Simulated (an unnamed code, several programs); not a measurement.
An ordered 4-atom cell of NaScSe₂ on the rocksalt lattice (R-3m), relaxed with PBE in the unnamed code (plane waves, PAW): the symmetry is R-3m (No. 166, trigonal); a = 3.942 Å, c = 20.864 Å in the conventional setting, 23.40 Å³ an atom. Around Na lie 6 Se at 3.00 Å; around Sc lie 6 Se at 2.73 Å; around Se lie 3 Sc at 2.73 Å and 3 Na at 3.00 Å. The cell was then scaled with its shape and fractional coordinates held, which makes it stiffer than a relaxed compression. The structure was generated, not taken from experiment, and needn't be the ground state; spin polarisation is off.

```tsv
V (Å³/atom)	E (meV/atom)
21.997	16.38
23.401	0.00
24.103	3.34
24.805	12.91
```

**Question.** Pass a cubic E = c₀ + c₁u + c₂u² + c₃u³, with u = V − 23.577 Å³, through these points.

**Answer.** c₀ = 0.19, c₁ = +2.368, c₂ = 7.152, c₃ = -0.5263 (meV and Å³).

**Question.** Where is the minimum, and what bulk modulus follows?

**Answer.** dE/du = 0 at u = -0.163, so V₀ = 23.41 Å³. B = V₀ d²E/dV² = 23.41 × (2c₂ + 6c₃u) = 23.41 × 14.817 = 347 meV/Å³, and 1 meV/Å³ is 0.16022 GPa: 56 GPa. A third-order Birch-Murnaghan fit to all five points gives 23.41 Å³ and 55 GPa.

**Question.** Predict the energy and the pressure at the withheld volume, 22.699 Å³.

**Answer.** With u = -0.878: E ≈ 3.98 meV and P = −dE/dV ≈ +1.83 GPa. The run gives 3.94 meV and, from its stress, +1.82 GPa.

Timing: 5 of the runs behind this (PBE single point; inputs of 4 atoms) took 2.3 to 2.5 s of wall time each (median 2.4 s), on 2 threads of Arm Neoverse V1. Launch command: `dft run input.yaml --threads 2 --pin off --max-ram 2764MiB --backend cpu --events-out ev --progress --plain --runs-dir out`. The hosts were shared with other jobs. The unnamed code was a development build.
